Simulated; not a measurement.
# Run record: CsMnCl3

The cell (15 atoms) is CsMnCl3 as a thin unrelaxed slab with vacuum.

These are results of DFT, PBE, PAW, plane waves, scalar-relativistic in a development build ahead of 0.2.0, not measurements.

Input:

```yaml
crystal:
  lattice:
    - [7.303707, 0.0, 0.0]
    - [-3.622637, 9.312567, 0.0]
    - [0.0, 0.0, 17.280826]
  atoms:
    - { symbol: Cs, position: [0.46244, 0.636547, 0.180084] }
    - { symbol: Cs, position: [0.809614, 0.333762, 0.006811] }
    - { symbol: Cl, position: [0.639043, 0.540568, 0.354038] }
    - { symbol: Cl, position: [0.122192, 0.515193, 0.345166] }
    - { symbol: Cl, position: [0.93671, 0.605445, 0.173018] }
    - { symbol: Cl, position: [0.011798, 0.258419, 0.194503] }
    - { symbol: Cl, position: [0.325108, 0.312965, 0.005193] }
    - { symbol: Cl, position: [0.51929, 0.252559, 0.202139] }
    - { symbol: Cs, position: [0.093011, 0.958153, 0.088142] }
    - { symbol: Mn, position: [0.595814, 0.023194, 0.227139] }
    - { symbol: Mn, position: [0.018969, 0.753376, 0.314949] }
    - { symbol: Mn, position: [0.787443, 0.390762, 0.285605] }
    - { symbol: Cl, position: [0.878104, 0.908428, 0.284007] }
    - { symbol: Cl, position: [0.613206, 0.954468, 0.120556] }
    - { symbol: Cl, position: [0.311517, 0.861871, 0.282236] }
hamiltonian:
  xc: pbe
  pseudopotentials: { kind: paw }
basis:
  ecutwfc: 420
kpoints:
  mp_grid: { grid: [3, 2, 1] }
scf:
  occupations: { method: gaussian, width: 0.03 }
  lower_state_search: "off"
  algorithm: density_mixing
  max_iter: 60
  mixing: { algorithm: anderson, ndim: 12, beta: 0.02, preconditioner: none }
output:
  forces: true
  stress: false
```

The run was started with:
```sh
dft run input.yaml --threads 2 --pin off --max-ram 5120MiB --backend cpu --events-out ev --progress --plain --runs-dir out
```

Output (shortened):

```
Pseudopotentials: kind: paw
Pseudopotential: Cs, paw, valence charge 9, recommended cutoff 420 eV (normal), Cs.paw
Pseudopotential: Cl, paw, valence charge 7, recommended cutoff 420 eV (normal), Cl.paw
Pseudopotential: Mn, paw, valence charge 15, recommended cutoff 420 eV (normal), Mn.paw
Functional definition: PBE
Crystal: 15 atoms, lattice volume = 1175.377 Å³
Basis set: ecut = 420 eV, 22985 PW (Γ), exchange–correlation on 100×144×240 points (8 copies of the dense FFT grid, shifted against one another)
Bands: 83, of which v1, the nominal top of the filled ones, is band 68 counted from 1 (67 counted from 0)
Symmetry: 1 space group operations
Space group: P1 (ITA 1), of the structure as read, at distance tolerance 1.1e-4 Å
k-points: 4 of 6 (time reversal used)
Non-local potential: Cs, projectors of the file, l = 0: 3, l = 1: 2, l = 2: 2, l = 3: 2
Non-local potential: Cl, projectors of the file, l = 0: 2, l = 1: 2, l = 2: 2
Non-local potential: Mn, projectors of the file, l = 0: 3, l = 1: 2, l = 2: 3, l = 3: 1
Initial density: superposition of atomic densities (neutral atoms: chi_scale 0, normalization atom), corrected by the library's trained network
Initial wavefunctions: pseudopotential atomic-orbital guess
Functional: x = pbe(κ = 0.804, μ = 0.2195149727645171), c = pbe(β = 0.06672455060314922)
SCF iter   1: F=—  HF=-38433.149002 eV  |F-HF|=—  |Δ(HF+E_count)|=         —  Δρ=3.48e-2  dr2=2.40e1  ethr=1.77e-3  ⟨swp⟩=9.2  Hψ=1564  notcnv=0  defer=6
SCF iter   2: F=—  HF=-38433.759258 eV  |F-HF|=—  |Δ(HF+E_count)|=   6.10e-1  Δρ=6.72e-2  dr2=8.90e1  ethr=1.77e-3  ⟨swp⟩=2.5  Hψ=414  notcnv=0  defer=17  κ⁻¹=1.0e0(r=1)
SCF iter   3: F=—  HF=-38433.098636 eV  |F-HF|=—  |Δ(HF+E_count)|=   6.61e-1  Δρ=2.21e-2  dr2=8.42e0  ethr=1.77e-3  ⟨swp⟩=2.0  Hψ=328  notcnv=0  defer=17  κ⁻¹=2.1e-1(r=2)
SCF iter   4: F=—  HF=-38433.056185 eV  |F-HF|=—  |Δ(HF+E_count)|=   4.25e-2  Δρ=1.40e-2  dr2=2.43e0  ethr=1.77e-3  ⟨swp⟩=1.0  Hψ=300  notcnv=0  defer=17  κ⁻¹=1.2e-3(r=3)
SCF iter   5: F=—  HF=-38433.051468 eV  |F-HF|=—  |Δ(HF+E_count)|=   4.72e-3  Δρ=1.31e-2  dr2=1.96e0  ethr=1.77e-3  ⟨swp⟩=1.0  Hψ=300  notcnv=0  defer=17  κ⁻¹=8.8e-7(r=4)
SCF iter   6: F=—  HF=-38433.002918 eV  |F-HF|=—  |Δ(HF+E_count)|=   4.85e-2  Δρ=1.05e-2  dr2=1.39e0  ethr=1.45e-3  ⟨swp⟩=1.0  Hψ=300  notcnv=0  defer=22  κ⁻¹=1.3e-7(r=5)
SCF iter   7: F=—  HF=-38432.986821 eV  |F-HF|=—  |Δ(HF+E_count)|=   1.61e-2  Δρ=6.01e-3  dr2=1.53e-1  ethr=1.03e-3  ⟨swp⟩=1.0  Hψ=384  notcnv=0  defer=14  κ⁻¹=1.1e-7(r=6)
[... 19 iterations left out ...]
SCF iter  27: F=—  HF=-38432.988765 eV  |F-HF|=—  |Δ(HF+E_count)|=   2.90e-7  Δρ=1.32e-5  dr2=5.83e-7  ethr=1.12e-9  ⟨swp⟩=1.0  Hψ=300  notcnv=0  defer=32  κ⁻¹=1.1e-7(r=11)
SCF iter  28: F=—  HF=-38432.988766 eV  |F-HF|=—  |Δ(HF+E_count)|=   1.16e-7  Δρ=1.16e-5  dr2=4.33e-7  ethr=4.32e-10  ⟨swp⟩=3.0  Hψ=477  notcnv=0  defer=32  κ⁻¹=4.0e-7(r=11)
SCF iter  29: F=—  HF=-38432.988766 eV  |F-HF|=—  |Δ(HF+E_count)|=   3.03e-8  Δρ=9.87e-6  dr2=3.17e-7  ethr=3.21e-10  ⟨swp⟩=1.0  Hψ=300  notcnv=0  defer=32  κ⁻¹=3.4e-7(r=11)
SCF iter  30: F=—  HF=-38432.988766 eV  |F-HF|=—  |Δ(HF+E_count)|=  9.90e-10  Δρ=9.09e-6  dr2=2.50e-7  ethr=2.35e-10  ⟨swp⟩=1.0  Hψ=300  notcnv=0  defer=32  κ⁻¹=3.7e-7(r=11)
SCF iter  31: F=—  HF=-38432.988766 eV  |F-HF|=—  |Δ(HF+E_count)|=   4.23e-8  Δρ=7.90e-6  dr2=2.42e-7  ethr=1.85e-10  ⟨swp⟩=1.0  Hψ=300  notcnv=0  defer=32  κ⁻¹=1.1e-6(r=11)
SCF iter  32: F=—  HF=-38432.988766 eV  |F-HF|=—  |Δ(HF+E_count)|=   1.63e-8  Δρ=7.04e-6  dr2=1.44e-7  ethr=1.79e-10  ⟨swp⟩=1.0  Hψ=300  notcnv=0  defer=32  κ⁻¹=3.8e-6(r=11)
SCF iter  33: F=-38432.988766 eV  HF=-38432.988766 eV  |F-HF|=3.86e-8  |Δ(HF+E_count)|=   1.17e-8  Δρ=5.82e-6  dr2=9.14e-8  ethr=7.41e-11  ⟨swp⟩=4.0  Hψ=1013  notcnv=0
SCF 1 converged in 33 iterations: F = -38432.988766 eV  dr2 = 9.14e-8
  greatest PAW one-centre occupation: 1.001 electrons in one spin orbital (limit 2), on the Mn atom at site 9 (counted from 0), in its partial waves of l = 1
SCF converged after 33 iterations
Stability not checked: this state was not tested for a lower state beside it, because the mixer in use, unlike msr1, does not test its closes by its own steps (another_mixer; see scf.mixing.algorithm and scf.lower_state_search)
Free energy (F): -38432.988766 eV
Harris-Foulkes:  -38432.988766 eV  (|F-HF|=3.86e-8)
Internal energy: -38432.974878 eV  (E = F + TS)
E sigma→0 (E₀):  -38432.981822 eV
Entropy (-TS):   -0.013888 eV (-0.926 meV/atom)
Fermi energy:    -0.921172 eV
--- Per-component energies (eV) ---
  E_band       = -2197.470552
  E_kinetic    = 2779.093763
  E_local      = -42432.758043  (includes V_loc(G=0)·N_el)
  E_nonlocal   = 1091.228807
  E_hartree    = 19605.936015
  E_xc         = -1815.013775
  E_vxc        = -1896.024997  (∫ρ·V_xc dr)
  E_paw        = -25045.294387  (= ΣΔE_a)
  E_vpaw       = -950.880267  (= ΣTr[D̂ρ^β])
  E_aug_tail   = 0.000776  (compensation charges beyond the density's cutoff)
  E_ewald      = 7383.831966
  E_smearing   = -0.013888  (= −TS)
  E_closure    = 0.000000  (closes the sum)
  Σ components = -38432.988766   (vs F -38432.988766, Δ=0.00e0)
--- Forces (eV/Å), atoms counted from 1 ---
  atom   1  Cs     0.03398979    -1.23084777     0.18255166
  atom   2  Cs     0.04409465    -0.04810820     0.36061519
  atom   3  Cl     1.51137944    -0.34354773    -0.66359718
  atom   4  Cl    -1.77766072     0.14379916    -0.27213195
  atom   5  Cl    -0.23784976    -0.18559286     0.88452848
  atom   6  Cl    -1.20339485    -0.11286799     0.54066158
  atom   7  Cl    -0.00287430    -0.10139480    -0.10257007
  atom   8  Cl     1.27878943    -0.57037960     1.09403462
  atom   9  Cs     0.05460555     0.47911459     0.21922654
  atom  10  Mn    -1.38305269     1.77248501     3.65444106
  atom  11  Mn    -0.49106940    -1.94874006    -1.15079296
  atom  12  Mn     0.72574578     1.18826238    -1.13050649
  atom  13  Cl    -0.33759999     0.22861541     0.15258162
  atom  14  Cl     0.43044904    -0.69878262    -3.78480803
  atom  15  Cl     1.35448370     1.42792698     0.01564943
  max |Σ_I F_I| component: 1.17e-4 eV/Å
```

The run took 39 s on 2 threads of Arm Neoverse V1, with other jobs on the host, peak memory 1.5 GiB.
